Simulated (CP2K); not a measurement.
TiAs under changes of volume

One of the cells (16.301 Å³/atom); the others are scaled copies at fixed shape and fractional positions:

```
Ti As
1.0
     3.19461    0.00000    0.00000
     0.00000    3.19461    0.00000
     0.00000    0.00000    3.19461
Ti As
1 1
Cartesian
  1.5973 1.5973 1.5973
  0.0000 0.0000 0.0000
```

The cell was built by a generator and needn't be a form met in nature.

- Program: CP2K 2026.2
- Functional: LDA
- Potentials or basis: GTH_POTENTIALS Ti GTH-PADE-q12, As GTH-PADE-q5; TZVP-MOLOPT-PBE-GTH basis
- Density cutoff: 6123 eV
- k mesh: 8 × 8 × 8
- Occupations: fermi-dirac, width 0.1 eV
- Spin: no spin polarisation

| volume (Å³/atom) | energy over the lowest point (meV/atom) | pressure (GPa) |
| --- | --- | --- |
| 15.323 | 0.00 | -0.7 |
| 15.649 | 4.89 | -3.5 |
| 15.975 | 15.09 | -6.0 |
| 16.301 | 30.04 | -8.2 |
| 16.627 | 49.24 | -10.2 |
| 16.953 | 72.23 | -12.0 |
| 17.279 | ? | ? |

Question: What does the run at 17.279 Å³/atom give?

Answer: Energy over the lowest point 98.61 meV/atom; pressure -13.5 GPa.

Worked out: A Birch-Murnaghan fit of order 3 (a polynomial in V^(-2/3)) to the other rows has its minimum at 15.21 Å³/atom, just outside them, with B0 = V·E''(V) = 141 GPa and B' = 4.3. It gives 98.61 meV/atom at 17.279 Å³/atom, against the run's 98.61, and -dE/dV = -13.7 GPa, against -13.5.

Energies are extrapolated to zero smearing.

Caveats: the basis of atomic orbitals isn't converged, which shifts pressures, moduli and gaps.

Run times: 7 timed runs behind this (LDA single point; inputs of 2 atoms) needed 28 to 50 s of wall time each (median 47 s), on one thread of Arm Neoverse V1. Launch command: `OMP_NUM_THREADS=1 cp2k.psmp -i tias_eos.inp -o tias_eos.out`. The hosts were shared with other jobs, which can slow a run.
